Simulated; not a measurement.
**LaAg (CsCl type): zero-pressure volume and bulk modulus with PBEsol**

The task here is to estimate one member of a computed series from the others.

Computed with an electronic-structure code (DFT PBEsol, scalar-relativistic, plane waves, PAW, unless a step's input says otherwise).

1 further run of the same task is left out (it didn't finish).

## The system as given

Symmetry: Pm-3m, No. 221, cubic system. The conventional cell has a = 3.760 Å, b = 3.760 Å, c = 3.760 Å, α = 90.00°, β = 90.00°, γ = 90.00°. Around La (site symmetry m-3m) lie 8 Ag at 3.26 Å. Around Ag (site symmetry m-3m) lie 8 La at 3.26 Å.

Coordinates:

```
La Ag
1.0
     3.76000    0.00000    0.00000
     0.00000    3.76000    0.00000
     0.00000    0.00000    3.76000
La Ag
1 1
Direct
  0.00000 0.00000 0.00000
  0.50000 0.50000 0.50000
```

At PBE, an earlier run found 3.08 GPa for this cell of 26.579 Å³/atom (8×8×8 mesh), no gap. The cell is compressed at this level.

Set-up of the first run:

File input.yaml:

```yaml
crystal:
  lattice:
    - [3.7600005659, 0.0, 0.0]
    - [0.0, 3.7600005659, 0.0]
    - [0.0, 0.0, 3.7600005659]
  atoms:
    - { symbol: La, position: [0.0, 0.0, 0.0] }
    - { symbol: Ag, position: [0.5, 0.5, 0.5] }
basis:
  ecutwfc: 420
  ecutrho_ratio: 4
kpoints:
  mp_grid: { grid: [8, 8, 8] }
hamiltonian:
  xc: pbesol
scf:
  occupations: { method: gaussian, width: 0.05 }
output:
  forces: true
  stress: true
  eigenvalues: true
```

Run with:

```sh
$ dft run input.yaml --threads 4 --pin off --max-ram 6144MiB --backend cpu --events-out ev --progress --plain --runs-dir out
```

Steps of the session up to this table: At the given cell; Stepping to 26.472 Å³/atom; Stepping to 26.372 Å³/atom; Volume × 0.98 of the new zero; Volume × 1.02 of the new zero; Volume × 0.96 of the new zero; Volume × 1.04 of the new zero.

One table of the session follows, with a row left open; its other results are not shown here.

It belongs to the step «Energy and pressure against volume». 

```
volume (Å³/atom)  energy (meV/atom)  pressure (GPa)
          25.317               8.40            2.63
          25.845                  ?               ?
          26.372               0.00            0.00
          26.900               1.88           -1.13
          27.427               7.27           -2.14
```

Q: Estimate the row for volume (Å³/atom) = 25.845 from the others.

Worked estimate for «energy (meV/atom)». A straight line through the neighbours (25.317, 8.40) and (26.372, 0.00) gives 8.40 + (0.00 − 8.40) × (25.845 − 25.317) / (26.372 − 25.317) = 4.20; a parabola fitted to 3 rows on both sides gives 2.17.

**Answer.** energy (meV/atom): 2.02; pressure (GPa): 1.24. In «energy (meV/atom)» the line misses by +2.18 and the parabola by +0.15.

Wall times with 2 atoms in the input, where recorded: PBE single point, 0.72 s; PBEsol single point (7 runs), 0.77 to 0.8 s each. They ran on 4 threads of Arm Neoverse V1. The times give a sense of scale, and aren't a controlled comparison. The hosts were shared, so the times are rough. The program was a development build.
